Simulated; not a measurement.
Theory: DFT PBE, scalar-relativistic, plane waves, PAW. All cells share a 420 eV cutoff and Γ-centred k meshes spaced at most about 0.3 Å⁻¹ (2π included). No spin polarisation.

These are static total energies at zero pressure.

Compare these two cells of CaS, each relaxed at this level.

A.

```
Ca S
1.0
     3.91152    0.00000    0.00000
    -1.95576    3.38748    0.00000
     0.00000    0.00000    3.58231
Ca S
1 1
Direct
  0.00000 0.00000 0.50000
  0.33333 0.66667 0.00000
```

B.

```
Ca S
1.0
     0.00000    2.85589    2.85589
     2.85589    0.00000    2.85589
     2.85589    2.85589    0.00000
Ca S
1 1
Direct
  0.00000 0.00000 0.00000
  0.50000 0.50000 0.50000
```

Question: Which form is favoured at zero pressure, and by what margin per atom?

Answer: B is lower, by 198 meV/atom. A has the tungsten carbide type, space group P-6m2 (No. 187), 23.7 Å³/atom and a gap of 2.56 eV on its mesh; B has the rock salt type, space group Fm-3m (No. 225), 23.3 Å³/atom and a gap of 2.38 eV. In A, Ca is surrounded by 6 S at 2.88 Å; S has 6 Ca at 2.88 Å. In B, Ca is surrounded by 6 S at 2.86 Å; S is surrounded by 6 Ca at 2.86 Å. Origin: A, invented; B, reached from a cell as deposited in COD, among other starts. Checks on B: no imaginary mode on a 4×4×4 q mesh.

Kohn–Sham gaps at this level usually fall short of measured ones. Cells relaxed within their symmetry can be saddle points.
